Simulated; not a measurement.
## CaSn₂O₅ (Cmcm) at 2 levels of theory

One geometry, relaxed with PBE; plane waves with PAW potentials, scalar-relativistic. No spin polarisation. Gaps are the least over mesh and band path; pressure is positive in compression.

```
Ca Sn O
1.0
     2.00006   -5.45083    0.00000
     2.00006    5.45083    0.00000
     0.00000    0.00000   10.85294
Ca Sn O
2 4 10
Direct
  0.80722 0.19278 0.25000
  0.19278 0.80722 0.75000
  0.13177 0.86823 0.43717
  0.13177 0.86823 0.06283
  0.86823 0.13177 0.93717
  0.86823 0.13177 0.56283
  0.95250 0.04750 0.39080
  0.95250 0.04750 0.10920
  0.19878 0.80122 0.25000
  0.30580 0.69420 0.55326
  0.30580 0.69420 0.94674
  0.04750 0.95250 0.89080
  0.04750 0.95250 0.60920
  0.80122 0.19878 0.75000
  0.69420 0.30580 0.44674
  0.69420 0.30580 0.05326
```

| level | cutoff (eV) | k mesh | gap (eV) | pressure (GPa) |
| --- | --- | --- | --- | --- |
| PBE | 420 | 8×8×4 | 1.54 | 0.0 |

Task: What comes out on the same cell with r2SCAN?

Result:
| level | cutoff (eV) | k mesh | gap (eV) | pressure (GPa) |
| --- | --- | --- | --- | --- |
| r2SCAN | 500 | 8×8×4 | 2.03 | -5.3 |

The cell was found from a proposed guess, not taken from experiment.

Wall time of the runs with 16 atoms in the input, where recorded: PBE cell relaxation (2 runs), 1.9 to 5.7 min each; PBE single point, 7.1 min; r2SCAN single point, 11 min. They ran on one thread of Intel Xeon at 2.7 GHz. The times give a sense of scale, and aren't a controlled comparison. The hosts were shared with other jobs. The program was a development build.
